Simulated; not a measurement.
# GaN (element-swapped structure): how the settings move a single-point run, part 2 of 2

How sensitive is a single-point run of GaN (element-swapped structure) to its settings? A reference run comes first, then four runs with altered input.

Reference level DFT PBE, plane waves, PAW, scalar-relativistic, no spin polarisation.

## (4) Changed: occupations.method cold, occupations.width 0.1, ecutwfc 600 eV

Input file input.yaml:

```yaml
crystal:
  lattice:
    - [2.778521, 0.0, 0.0]
    - [0.0, 2.778521, 0.0]
    - [0.0, 0.0, 2.778521]
  atoms:
    - { symbol: "N", position: [0.5, 0.5, 0.5] }
    - { symbol: Ga, position: [0.0, 0.0, 0.0] }
  symmetry: { tolerance: 0.0003 }
kpoints:
  mp_grid: { grid: [6, 6, 6], shift: [0, 0, 0] }
magnetization:
  spin_polarized: false
scf:
  occupations: { method: cold, width: 0.1 }
hamiltonian:
  pseudopotentials: { kind: paw }
  xc: pbe
basis:
  ecutwfc: "600 eV"
output:
  forces: true
  stress: true
  eigenvalues: true
```

The run is started by

```
> dft run input.yaml --threads 1 --pin off --max-ram 2560MiB --backend cpu --events-out ev --progress --plain --runs-dir out
```

The log of the run:

```text
Warning: RAYON_NUM_THREADS=1 ignored (pool sized by the plan → 1); use --threads N
Engine: dft, x86_64-unknown-linux-gnu
Pseudopotentials: kind: paw
Pseudopotential: N, paw, valence charge 5, recommended cutoff 420 eV (normal), N.paw
Pseudopotential: Ga, paw, valence charge 13, recommended cutoff 420 eV (normal), Ga.paw
Functional definition: PBE
  parameter kappa = 0.804
  parameter beta = 0.06672455060314922
  exchange = pbe_x(kappa = kappa, mu = beta*pi^2/3)
  correlation = pbe_c(beta = beta)
Crystal: 2 atoms, lattice volume = 21.451 Å³
Basis set: ecut = 600 eV, 739 PW (Γ), exchange–correlation on 48×48×48 points (8 copies of the dense FFT grid, shifted against one another)
Bands: 13, of which v1, the nominal top of the filled ones, is band 9 counted from 1 (8 counted from 0)
Symmetry: 48 space group operations
Space group: Pm-3m (ITA 221), of the structure as read, at distance tolerance 8.3e-4 Å
k-points: 20 of 216
Non-local potential: N, projectors of the file, l = 0: 2, l = 1: 2, l = 2: 1
Non-local potential: Ga, projectors of the file, l = 0: 2, l = 1: 2, l = 2: 3, l = 3: 1
PAW form: soft (Blöchl's): semilocal exchange-correlation on the pseudo side does not see the compensation charge
PAW one-centre angular grid: N, 110 points (default); XC on 64 Gauss nodes
PAW one-centre angular grid: Ga, 590 points (default); XC on 64 Gauss nodes
Initial density: superposition of atomic densities (neutral atoms: chi_scale 0, normalization atom), corrected by the library's trained network
Initial wavefunctions: pseudopotential atomic-orbital guess
Functional: x = pbe(κ = 0.804, μ = 0.2195149727645171), c = pbe(β = 0.06672455060314922)
SCF iter   1: F=—  HF=-4164.645418 eV  |F-HF|=—  |Δ(HF+E_count)|=         —  Δρ=1.08e-2  dr2=3.02e-2  ethr=1.77e-3  ⟨swp⟩=4.8  Hψ=1348  notcnv=0
preconditioner: auto → none  [insulator: Δε(μ)=0.104 eV  Ē_g=17.583 eV  σ=0.100 eV  W_gap=0.54  n_scr=6 (ndim 8)  ℏωp=34.0 eV  f_vac=0.000  D(μ)=1.80/eV (n_scr^D=18)  ε∞_Penn≈4.7]
SCF iter   2: F=—  HF=-4164.640231 eV  |F-HF|=—  |Δ(HF+E_count)|=   5.19e-3  S|Δr|=    0.00e0  Δρ=6.16e-3  dr2=8.87e-3  ethr=1.68e-4  ⟨swp⟩=1.0  Hψ=420  notcnv=0
SCF iter   3: F=—  HF=-4164.638949 eV  |F-HF|=—  |Δ(HF+E_count)|=   1.28e-3  S|Δr|=    0.00e0  Δρ=2.44e-3  dr2=1.24e-3  ethr=4.93e-5  ⟨swp⟩=2.0  Hψ=328  notcnv=0
SCF iter   4: F=—  HF=-4164.638713 eV  |F-HF|=—  |Δ(HF+E_count)|=   2.36e-4  S|Δr|=    0.00e0  Δρ=8.10e-4  dr2=1.70e-4  ethr=6.89e-6  ⟨swp⟩=2.2  Hψ=376  notcnv=0
SCF iter   5: F=—  HF=-4164.638699 eV  |F-HF|=—  |Δ(HF+E_count)|=   1.45e-5  S|Δr|=    0.00e0  Δρ=4.61e-4  dr2=5.54e-5  ethr=9.42e-7  ⟨swp⟩=1.8  Hψ=286  notcnv=0
SCF iter   6: F=—  HF=-4164.638658 eV  |F-HF|=—  |Δ(HF+E_count)|=   4.09e-5  S|Δr|=    0.00e0  Δρ=2.09e-4  dr2=1.16e-5  ethr=3.08e-7  ⟨swp⟩=1.0  Hψ=260  notcnv=0
SCF iter   7: F=—  HF=-4164.638656 eV  |F-HF|=—  |Δ(HF+E_count)|=   1.69e-6  S|Δr|=    0.00e0  Δρ=4.16e-5  dr2=4.60e-7  ethr=6.43e-8  ⟨swp⟩=1.0  Hψ=260  notcnv=0
SCF iter   8: F=-4164.638656 eV  HF=-4164.638656 eV  |F-HF|=7.27e-10  |Δ(HF+E_count)|=   5.74e-8  S|Δr|=    0.00e0  Δρ=2.48e-6  dr2=1.23e-9  ethr=5.56e-10  ⟨swp⟩=4.3  Hψ=945  notcnv=0
SCF 1 converged in 8 iterations: F = -4164.638656 eV  dr2 = 1.23e-9
SCF converged after 8 iterations
Stability not checked: this state was not tested for a lower state beside it, because cold or Methfessel-Paxton smearing, or corrected tetrahedra, fill the levels in a way that the test cannot read (fill_not_monotonic; see scf.lower_state_search)
Free energy (F): -4164.638656 eV
Harris-Foulkes:  -4164.638656 eV  (|F-HF|=7.27e-10)
Internal energy: -4164.633387 eV  (E = F + TS)
E sigma→0 (E₀):  -4164.636900 eV
Entropy (-TS):   -0.005269 eV (-2.635 meV/atom)
Fermi energy:    11.829508 eV
--- Per-component energies (eV) ---
  E_band       = 13.307322
  E_kinetic    = 240.327440
  E_local      = -1740.798362  (includes V_loc(G=0)·N_el)
  E_nonlocal   = 475.177568
  E_hartree    = 803.671972
  E_xc         = -127.025109
  E_vxc        = -131.702326  (∫ρ·V_xc dr)
  E_paw        = -2119.532881  (= ΣΔE_a)
  E_vpaw       = -437.041117  (= ΣTr[D̂ρ^β])
  E_aug_tail   = 0.000011  (compensation charges beyond the density's cutoff)
  E_ewald      = -1696.454026
  E_smearing   = -0.005269  (= −TS)
  E_closure    = 0.000000  (closes the sum)
  Σ components = -4164.638656   (vs F -4164.638656, Δ=0.00e0)
--- Forces (eV/Å), atoms counted from 1 ---
  atom   1  N      0.00000000    -0.00000000     0.00000000
  atom   2  Ga    -0.00000000     0.00000000    -0.00000000
  max |Σ_I F_I| component: 9.33e-30 eV/Å
--- Stress (GPa, compression-positive) ---
       -5.101961       0.000000       0.000000
        0.000000      -5.101961       0.000000
        0.000000       0.000000      -5.101961
  P = ⅓ Tr σ = -5.1020 GPa (-51.020 kbar)
--- Band table (eV; the first three rows and the last of 20) ---
  k-point 0: bands = ["-4.8584", "-3.4306", "-3.4306", "-2.9796", "-2.9796", "-2.9796", "9.6265", "10.5335", "10.5335", "10.5335", "21.5671", "21.5671", "24.8388"]
  k-point 1: bands = ["-4.4644", "-3.4210", "-3.3572", "-3.0189", "-3.0189", "-2.9763", "7.1906", "10.8156", "10.8156", "12.0782", "20.5365", "22.0333", "24.2575"]
  k-point 2: bands = ["-3.4858", "-3.4018", "-3.1641", "-3.0961", "-3.0961", "-2.9699", "4.2696", "11.4464", "11.4464", "13.6301", "18.1976", "22.9364", "22.9364"]
  k-point 19: bands = ["-3.3668", "-3.3668", "-3.3668", "-2.8576", "-2.8576", "-0.0165", "8.9023", "8.9023", "8.9023", "13.3499", "13.3499", "13.3499", "14.3896"]
```

Run time: 1.2 s. Hardware: 1 thread of Intel Xeon Platinum 8259CL at 2.50GHz (Skylake/Cascade Lake), shared host; peak memory 0.41 GiB.

Changing the smearing and cutoff moves the energy by -1.0 meV/atom (σ→0 values). More than one kind of setting changed, and this run alone doesn't tell their shares apart.

## (5) Changed: symmetry.detect false, mixing.algorithm msr1, mixing.beta 0.05, tolerance left out

Input file input.yaml:

```yaml
crystal:
  lattice:
    - [2.778521, 0.0, 0.0]
    - [0.0, 2.778521, 0.0]
    - [0.0, 0.0, 2.778521]
  atoms:
    - { symbol: "N", position: [0.5, 0.5, 0.5] }
    - { symbol: Ga, position: [0.0, 0.0, 0.0] }
  symmetry: { detect: false }
kpoints:
  mp_grid: { grid: [6, 6, 6], shift: [0, 0, 0] }
magnetization:
  spin_polarized: false
scf:
  occupations: { method: fermi_dirac }
  mixing: { algorithm: msr1, beta: 0.05 }
hamiltonian:
  pseudopotentials: { kind: paw }
  xc: pbe
basis:
  ecutwfc: 420
output:
  forces: true
  stress: true
  eigenvalues: true
  write_density: true
  write_potential: true
  elf: true
  volumetric_format: npy
```

The run is started by

```
> dft run input.yaml --threads 1 --pin off --max-ram 2560MiB --backend cpu --events-out ev --progress --plain --runs-dir out
```

The log of the run:

```text
Warning: RAYON_NUM_THREADS=1 ignored (pool sized by the plan → 1); use --threads N
[... 9 set-up lines as earlier in the session ...]
Crystal: 2 atoms, lattice volume = 21.451 Å³
Basis set: ecut = 420 eV, 437 PW (Γ), exchange–correlation on 40×40×40 points (8 copies of the dense FFT grid, shifted against one another)
Bands: 13, of which v1, the nominal top of the filled ones, is band 9 counted from 1 (8 counted from 0)
Symmetry: 1 space group operations
k-points: 112 of 216 (time reversal used)
[... 8 set-up lines as earlier in the session ...]
SCF iter   1: F=—  HF=-4164.663536 eV  |F-HF|=—  |Δ(HF+E_count)|=         —  Δρ=1.10e-2  dr2=2.99e-2  ethr=1.77e-3  ⟨swp⟩=4.6  Hψ=7189  notcnv=0
preconditioner: auto → none  [metal: Δε(μ)=0.105 eV  Ē_g=17.583 eV  σ=0.100 eV  W_gap=0.26  n_scr=6 (ndim 8)  ℏωp=34.0 eV  f_vac=0.000  D(μ)=1.43/eV (n_scr^D=18)  sad-step TF]
SCF iter   2: F=—  HF=-4164.662420 eV  |F-HF|=—  |Δ(HF+E_count)|=   1.12e-3  Δρ=9.93e-3  dr2=2.41e-2  ethr=1.66e-4  ⟨swp⟩=1.0  Hψ=2352  notcnv=0
SCF iter   3: F=—  HF=-4164.658264 eV  |F-HF|=—  |Δ(HF+E_count)|=   4.16e-3  Δρ=2.21e-3  dr2=4.84e-4  ethr=1.34e-4  ⟨swp⟩=1.2  Hψ=1479  notcnv=0
SCF iter   4: F=—  HF=-4164.658202 eV  |F-HF|=—  |Δ(HF+E_count)|=   6.21e-5  Δρ=1.12e-3  dr2=1.77e-4  ethr=2.69e-6  ⟨swp⟩=1.8  Hψ=1703  notcnv=0
SCF iter   5: F=—  HF=-4164.658187 eV  |F-HF|=—  |Δ(HF+E_count)|=   1.44e-5  Δρ=7.48e-5  dr2=5.23e-7  ethr=9.83e-7  ⟨swp⟩=2.0  Hψ=2071  notcnv=0
SCF iter   6: F=—  HF=-4164.658218 eV  |F-HF|=—  |Δ(HF+E_count)|=   3.08e-5  Δρ=3.36e-5  dr2=1.54e-7  ethr=5.56e-10  ⟨swp⟩=8.1  Hψ=9869  notcnv=0
SCF iter   7: F=-4164.658218 eV  HF=-4164.658218 eV  |F-HF|=3.29e-8  |Δ(HF+E_count)|=   6.82e-8  Δρ=1.04e-5  dr2=2.78e-8  ethr=5.56e-10  ⟨swp⟩=6.8  Hψ=7503  notcnv=0
SCF 1 converged in 7 iterations: F = -4164.658218 eV  dr2 = 2.78e-8
SCF converged after 7 iterations
Free energy (F): -4164.658218 eV
Harris-Foulkes:  -4164.658218 eV  (|F-HF|=3.29e-8)
Internal energy: -4164.611493 eV  (E = F + TS)
E sigma→0 (E₀):  -4164.634856 eV
Entropy (-TS):   -0.046725 eV (-23.362 meV/atom)
Fermi energy:    11.801385 eV
--- Per-component energies (eV) ---
  E_band       = 13.352775
  E_kinetic    = 240.562283
  E_local      = -1740.503972  (includes V_loc(G=0)·N_el)
  E_nonlocal   = 474.661267
  E_hartree    = 803.370083
  E_xc         = -127.066315
  E_vxc        = -131.759194  (∫ρ·V_xc dr)
  E_paw        = -2119.180811  (= ΣΔE_a)
  E_vpaw       = -436.345653  (= ΣTr[D̂ρ^β])
  E_aug_tail   = -0.000002  (compensation charges beyond the density's cutoff)
  E_ewald      = -1696.454026
  E_smearing   = -0.046725  (= −TS)
  E_closure    = 0.000000  (closes the sum)
  Σ components = -4164.658218   (vs F -4164.658218, Δ=0.00e0)
--- Forces (eV/Å), atoms counted from 1 ---
  atom   1  N      0.00000002    -0.00000006     0.00000006
  atom   2  Ga    -0.00000006     0.00000009    -0.00000012
  max |Σ_I F_I| component: 6.74e-8 eV/Å
--- Stress (GPa, compression-positive) ---
       -5.013212       0.000000       0.000000
        0.000000      -5.013226      -0.000000
        0.000000      -0.000000      -5.013224
  P = ⅓ Tr σ = -5.0132 GPa (-50.132 kbar)
--- Band table (eV; the first three rows and the last of 112) ---
  k-point 0: bands = ["-4.8520", "-3.4336", "-3.4336", "-2.9824", "-2.9824", "-2.9824", "9.6284", "10.5434", "10.5434", "10.5434", "21.5692", "21.5692", "24.8390"]
  k-point 1: bands = ["-4.4577", "-3.4240", "-3.3601", "-3.0218", "-3.0218", "-2.9793", "7.1954", "10.8258", "10.8258", "12.0838", "20.5401", "22.0355", "24.2575"]
  k-point 2: bands = ["-3.4805", "-3.4048", "-3.1645", "-3.0989", "-3.0989", "-2.9728", "4.2729", "11.4577", "11.4577", "13.6341", "18.2025", "22.9351", "22.9351"]
  k-point 111: bands = ["-3.3695", "-3.3695", "-3.3695", "-2.8605", "-2.8605", "-0.0051", "8.9120", "8.9120", "8.9120", "13.3483", "13.3483", "13.3483", "14.3837"]
```

Wall time 4.7 s (1 thread of Intel Xeon Platinum 8259CL at 2.50GHz (Skylake/Cascade Lake), shared host); peak memory 0.46 GiB.

With the changed use of symmetry and mixing the energy agrees within 0.5 meV/atom.

## (6) A further run, with the input changed

Input file input.yaml:

```yaml
crystal:
  lattice:
    - [2.778521, 0.0, 0.0]
    - [0.0, 2.778521, 0.0]
    - [0.0, 0.0, 2.778521]
  atoms:
    - { symbol: "N", position: [0.5, 0.5, 0.5] }
    - { symbol: Ga, position: [0.0, 0.0, 0.0] }
  symmetry: { tolerance: 0.0003 }
kpoints:
  mp_grid: { grid: [6, 6, 6], shift: [0, 0, 0] }
magnetization:
  spin_polarized: false
scf:
  occupations: { method: fermi_dirac }
  max_iter: 80
hamiltonian:
  pseudopotentials: { kind: paw }
  xc: pbe
basis:
  ecutwfc: 420
  ecutrho_ratio: 0
output:
  forces: true
  stress: true
  eigenvalues: true
```

The run is started by

```
> dft run input.yaml --threads 1 --pin off --max-ram 2560MiB --backend cpu --events-out ev --progress --plain --runs-dir out
```

The log of the run:

```text
Error: invalid value for `basis.ecutrho_ratio`: must be in [1, 1024]; got 0
```

Wall time 0.09 s (1 thread of Intel Xeon Platinum 8259CL at 2.50GHz (Skylake/Cascade Lake), shared host); peak memory 0.11 GiB.

## (7) Why it ended so

The program refused the input before any cycle. Its message: «invalid value for `basis.ecutrho_ratio`: must be in [1, 1024]; got 0»

In the input, basis.ecutrho_ratio is 0. The program checks this value's range before starting, and it fails the check.

What to do: delete basis.ecutrho_ratio (the default then holds).

## (8) All runs together

What follows sums up all 2 parts.

```tsv
run	ending	energy change	pressure (GPa)	gap (eV)	force (eV/Å)	cycles	time
reference	converged	0	-5.0	0.00	0.00	6	0.81 s
1: mixing.algorithm broyden, mixing.beta 0.05, mixing.ndim 16	converged	0.0 meV/atom	-5.0	0.00	0.00	9	1.2 s
2: occupations.method cold, occupations.width 0.1, ecutwfc 600 eV	converged	-1.0 meV/atom (σ→0)	-5.1	0.00	0.00	8	1.2 s
3: symmetry.detect false, mixing.algorithm msr1, mixing.beta 0.05, tolerance left out	converged	0.0 meV/atom	-5.0	0.00	0.00	7	4.7 s
4: ecutrho_ratio 0	refused	-	-	-	-	-	0.09 s
```

Times don't compare one to one where runs were asked for different outputs or read a saved state (see the inputs); cycles may leave out searches for a lower state.

Residual by cycle in the longest SCF loop of each run; runs are numbered as in the table. The quantity is the density residual dr2, in eV.

```tsv
cycle	reference	run 1	run 2	run 3
1	0.03	0.03	0.0302	0.0299
2	0.0168	0.0241	0.00887	0.0241
3	0.00103	9.5e-4	0.00124	4.8e-4
4	1.1e-5	8.7e-4	1.7e-4	1.8e-4
5	1.3e-6	6.6e-5	5.5e-5	5.2e-7
6	7.0e-9	1.3e-4	1.2e-5	1.5e-7
7	-	1.1e-5	4.6e-7	2.8e-8
8	-	7.3e-6	1.2e-9	-
9	-	2.1e-9	-	-
```

**Reading.** The pressure spans -5.1 to -5.0 GPa over the reference and the converged variants. Semilocal functionals close small gaps, so the missing gap need not be the real solid's. 1 of the 4 altered inputs did not end normally.

The reference has limits of its own: its mesh is coarse for a cell with so small a gap or none; the structure is made up and not relaxed.
